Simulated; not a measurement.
# ZrSi (CrB-type structure)

Method: PBE, scalar-relativistic; no spin polarisation; PAW, 420 eV, Γ-centred 3×3×6 mesh, 0.05 eV Gaussian smearing; PAW files: the program's generated set soft_2.

```
CELL_PARAMETERS angstrom
3.77685 -9.96108 0.00000
3.77685 9.96108 0.00000
0.00000 0.00000 3.76599
ATOMIC_POSITIONS crystal
Zr 0.42743 0.07257 0.25000
Zr 0.07257 0.42743 0.75000
Si 0.28946 0.21054 0.25000
Si 0.21054 0.28946 0.75000
Zr 0.42743 0.57257 0.25000
Zr 0.07257 0.92743 0.75000
Si 0.28946 0.71054 0.25000
Si 0.21054 0.78946 0.75000
Zr 0.92743 0.07257 0.25000
Zr 0.57257 0.42743 0.75000
Si 0.78946 0.21054 0.25000
Si 0.71054 0.28946 0.75000
Zr 0.92743 0.57257 0.25000
Zr 0.57257 0.92743 0.75000
Si 0.78946 0.71054 0.25000
Si 0.71054 0.78946 0.75000
```

The start was a prototype's sites filled with these elements; the Crystallography Open Database holds the compound in this structure.

The cell above (space group Cmcm at a tolerance of 0.05 Å) comes from a relaxation within its symmetry on a finer mesh. All atoms were then moved at random (spread 0.10 Å) and the cell was relaxed without symmetry.

Q: Does the structure survive?

A: It returns: the energy ends within 0.1 meV/atom of the undisturbed cell and space group Cmcm is found again (tolerance 0.05 Å). The test covers only distortions that fit this cell.

(step (a selection, trial steps included), E − E(end) (meV/atom)): (1, 182.3), (2, 20.3), (3, 0.1), (4, 0.3), (5, 0.0), (6, 0.0)

The k-mesh is coarse, so small energy differences aren't converged.

Wall times with 16 atoms in the input, where recorded: PBE single point, 25 s; PBE cell relaxation, 9.1 min. They ran on 2 threads of Arm Neoverse N1. Launch command: `dft run input.yaml --threads 2 --pin off --max-ram 2662MiB --backend cpu --events-out ev --progress --plain --runs-dir out`. The times give a sense of scale, and aren't a controlled comparison. The hosts were shared, so the times are rough. The program was a development build.
